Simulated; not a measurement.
Computed with an electronic-structure code, DFT PBE, scalar-relativistic, plane waves, PAW. Plane waves to 420 eV, an 8×8×8 mesh through Γ for the 8-atom cell and 0.02 eV Gaussian smearing; no spin polarisation.

Formation energies are uncorrected and count from the elements' standard states at the same level.

Q: Propose a candidate for a tetragonal wide-gap insulator that holds N and 1 more element, with a gap near 4.0 eV, a formation energy near −0.91 eV/atom and about 9 Å³ per atom, in a cell of 8 atoms.

A: BN, space group I-42d (No. 122). B is surrounded by 1 N at 1.41 Å and 2 N at 1.49 Å; N has 1 B at 1.41 Å and 2 B at 1.49 Å.

```cif
data_structure
_symmetry_space_group_name_H-M 'I-42d'
_symmetry_Int_Tables_number 122
_cell_length_a 6.0328
_cell_length_b 6.0328
_cell_length_c 3.8787
_cell_angle_alpha 90.000
_cell_angle_beta 90.000
_cell_angle_gamma 90.000
_cell_volume 141.16
loop_
_atom_site_label
_atom_site_type_symbol
_atom_site_symmetry_multiplicity
_atom_site_Wyckoff_symbol
_atom_site_fract_x
_atom_site_fract_y
_atom_site_fract_z
_atom_site_occupancy
B1 B 8 d 0.88144 0.25000 0.62500 1
N1 N 8 d 0.11473 0.25000 0.62500 1
```

- Volume per atom: 8.82 Å³
- Density: 2.34 g/cm³
- Energy over the elements: −0.905 eV/atom
- Gap on the 8×8×8 mesh of the 8-atom cell: 4.02 eV

It was reached by relaxing an invented guess, and it needn't be the stable form of this composition. The answer needn't be unique; the calculation gave this one.

Kohn–Sham gaps at this level usually fall short of measured ones. A later test with randomly moved atoms came back to the same energy, though modes that don't fit the test's cell weren't probed.

Wall-clock times with 8 atoms in the input, where recorded: PBE single point (2 runs), 9.3 to 41 s each; PBE cell relaxation (2 runs), 72 s to 4.7 min each. They ran on one thread of Arm Neoverse N1. Launch command: `dft run input.yaml --threads 1 --pin off --max-ram 2560MiB --backend cpu --events-out ev --progress --plain --runs-dir out`. This isn't a like-for-like benchmark. The hosts were shared, and the program was a development build.
